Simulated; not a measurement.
## KPSe2: relaxation

Launch command:

```bash
dft run input.yaml --threads 2 --pin off --max-ram 3584MiB --backend cpu --events-out ev --progress --plain --runs-dir out
```

The input file (plane waves):

```yaml
crystal:
  lattice:
    - [0.0, 6.004219, 0.0]
    - [6.656115, -3.00211, 0.0]
    - [2.362164, 0.0, -5.533472]
  atoms:
    - { symbol: P, position: [0.56712, 0.56902, 0.66451] }
    - { symbol: P, position: [0.0019, 0.56902, 0.16451] }
    - { symbol: Se, position: [0.52784, 0.4883, 0.26396] }
    - { symbol: Se, position: [0.96046, 0.4883, 0.76396] }
    - { symbol: Se, position: [0.75356, 0.97984, 0.50724] }
    - { symbol: Se, position: [0.22628, 0.97984, 0.00724] }
    - { symbol: K, position: [0.741, 0.0, 0.999] }
    - { symbol: K, position: [0.259, 0.0, 0.499] }
  symmetry: { tolerance: 0.0003 }
kpoints:
  mp_grid: { grid: [4, 4, 4], shift: [0, 0, 0] }
magnetization:
  spin_polarized: false
scf:
  occupations: { method: fermi_dirac }
  lower_state_search: "off"
hamiltonian:
  pseudopotentials: { kind: paw }
  xc: pbe
basis:
  ecutwfc: 420
  fft_grid_basis: typed
relax:
  max_steps: 60
  cell: { p_target: 0.0 }
output:
  forces: true
  stress: true
  eigenvalues: true
  bader: true
  populations: true
  elf: true
  write_potential: true
  volumetric_format: npy
  dos:
    e_range: [-12, 8]
    de: 0.05
    projected: { site_lists: { K: [K], P: [P], Se: [Se] } }
  write_density: true
checkpoint:
  read: saved_state
```

Origin of the cell: a known structure type with other elements, at an estimated volume, so it need not be a known compound.

The smearing width isn't typed, so it takes its default of 0.1 eV.

The saved state is a converged single point of the same cell.

Steps («new basis» is an SCF on plane waves selected anew at the same cell):

```
step  ΔF (meV/atom)  max force component (eV/Å)  P (GPa)  volume (Å³)  SCF iterations   step was
   1            0.0                       2.148    -1.30       221.14               7   accepted
   2         -229.5                       0.879     1.43       226.89               8   accepted
   3         -299.0                       0.915     3.27       240.78               8   accepted
   4         -342.2                       0.255     0.50       269.76               8   accepted
   5         -349.2                       0.101     0.03       281.58               8   accepted
   6         -349.7                       0.116    -0.04       285.58               7   accepted
   7         -350.7                       0.028    -0.07       286.11               6   accepted
   8         -350.8                       0.016    -0.03       285.40               6   accepted
   9         -350.9                       0.007    -0.01       284.92               7   accepted
  10         -350.9                       0.006     0.01       284.71               9   accepted
  11         -350.9                       0.004     0.00       284.62               9   accepted
  12         -350.9                       0.010     0.01       284.58               9   accepted
  13         -352.8                       0.009     0.11       284.58               8  new basis
  14         -352.9                       0.011     0.04       286.75               7   accepted
  15         -352.8                       0.041    -0.03       288.46               7   rejected
  16         -352.9                       0.019    -0.02       287.96              10   accepted
  17         -352.9                       0.006    -0.01       288.07               6   accepted
  18         -353.0                       0.006    -0.01       288.07               8  new basis
```

Before:

Space group Cc (No. 9); the run's cell has a = 6.004 Å, b = 7.302 Å, c = 6.017 Å, α = 69.03°, β = 90.00°, γ = 114.28°. Shortest distances: P–Se 2.52 Å, K–Se 2.98 Å.

After:

Space group Cc (No. 9); the run's cell has a = 6.771 Å, b = 7.845 Å, c = 6.419 Å, α = 71.57°, β = 90.00°, γ = 115.57°. Shortest distances: P–Se 2.22 Å, K–Se 3.25 Å.

```xyz
8
Lattice="0.0000 6.7710 0.0000 7.0746 -3.3855 0.1557 2.3812 0.0000 -5.9613" Properties=species:S:1:pos:R:3 pbc="T T T"
P     5.7416    2.1361   -3.5947
P     4.5510   -2.1361   -0.6141
Se    4.3301    2.5304   -1.7606
Se    5.5207    4.2406   -4.7413
Se    7.8434    1.9464   -2.9126
Se    6.6528   -1.9464    0.0681
K     2.2947    4.8809   -5.9289
K     1.1041    1.8901   -2.9482
```

```yaml
Free_energy_lowered_by: 353.0 meV/atom
Volume_change: 30.26 %
Final_pressure: -0.01 GPa
Relaxation_steps_listed: 18
Formation_energy_elements_under_the_same_functional_gases_as_molecules_uncorrected: -0.573 eV/atom
Gap_on_the_mesh: 1.38 eV
```

Caveats: the relaxation held the start's symmetry, so the end may be a saddle point.

It ran for 7.9 min on 2 threads of Arm Neoverse V1, on a shared host, peak memory 0.68 GiB, from a saved density.
